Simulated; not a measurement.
Theory: DFT PBE, scalar-relativistic, plane waves, PAW. All cells share a 420 eV cutoff and Γ-centred k meshes spaced at most about 0.3 Å⁻¹ (about 0.25 or finer for metals, 2π included). No spin polarisation.

Temperature and zero-point effects are left out.

Two relaxed structures of BeSe5:

A.

```cif
data_structure
_symmetry_space_group_name_H-M 'P4/mmm'
_symmetry_Int_Tables_number 123
_cell_length_a 3.2377
_cell_length_b 3.2377
_cell_length_c 11.3302
_cell_angle_alpha 90.000
_cell_angle_beta 90.000
_cell_angle_gamma 90.000
_cell_volume 118.77
loop_
_atom_site_label
_atom_site_type_symbol
_atom_site_symmetry_multiplicity
_atom_site_Wyckoff_symbol
_atom_site_fract_x
_atom_site_fract_y
_atom_site_fract_z
_atom_site_occupancy
Be1 Be 1 c 0.50000 0.50000 0.00000 1
Se1 Se 2 h 0.50000 0.50000 0.34351 1
Se2 Se 2 g 0.00000 0.00000 0.11007 1
Se3 Se 1 b 0.00000 0.00000 0.50000 1
```

B.

```cif
data_structure
_symmetry_space_group_name_H-M 'P6/mmm'
_symmetry_Int_Tables_number 191
_cell_length_a 9.2637
_cell_length_b 9.2637
_cell_length_c 2.6757
_cell_angle_alpha 90.000
_cell_angle_beta 90.000
_cell_angle_gamma 120.000
_cell_volume 198.85
loop_
_atom_site_label
_atom_site_type_symbol
_atom_site_symmetry_multiplicity
_atom_site_Wyckoff_symbol
_atom_site_fract_x
_atom_site_fract_y
_atom_site_fract_z
_atom_site_occupancy
Be1 Be 1 a 0.00000 0.00000 0.00000 1
Se1 Se 2 c 0.33333 0.66667 0.00000 1
Se2 Se 3 f 0.50000 0.00000 0.00000 1
```

Question: Which form is favoured at zero pressure, and by what margin per atom?

Answer: A is lower, by 152 meV/atom. A has space group P4/mmm (No. 123), 19.8 Å³/atom and no gap on its mesh; B has space group P6/mmm (No. 191), 33.1 Å³/atom and no gap. Counting Se atoms around Be (those within 1.25 times the shortest such distance or 1.15 times the sum of covalent radii, 1.27 where that leaves under three; a plus sign parts nearer from farther groups; the shortest distance is added where it exceeds 1.18 times the sum of covalent radii), A has Be 8 from 2.6 Å and B has Be 6+18 from 4.6 Å. A holds Se–Se pairs (shortest 2.49 Å); in B the shortest Se–Se distance is 2.67 Å, near bonding range too. Even the lower one lies +0.47 eV/atom against the reference forms of the elements (uncorrected), so neither is stable at this level. In A, Be is surrounded by 8 Se at 2.61 Å; around Se on a site of symmetry 4mm lie 4 Se at 2.90 Å and 4 Se at 3.24 Å; around Se on a second site of symmetry 4mm lie 1 Se at 2.49 Å and 4 Be at 2.61 Å; 1 more site not described. In B, Be is surrounded by 2 Be at 2.68 Å; Se on a site of symmetry -6m2 has 5 Se at 2.67–2.68 Å; Se on a site of symmetry mmm has 4 Se at 2.67–2.68 Å. Both come from invented guesses. The lowest form computed isn't among them: it has space group R-3m (No. 166), 21.2 Å³/atom and lies 283 meV/atom below the best shown.

No dispersion correction is applied, so the spacing and binding between layers, chains or molecules are poorly described (P4/mmm), and this can change margins and order among such cells. Cells relaxed within their symmetry can be saddle points. Some structure types and database cells were kept out of the candidates from the start, so a known form may be missing.
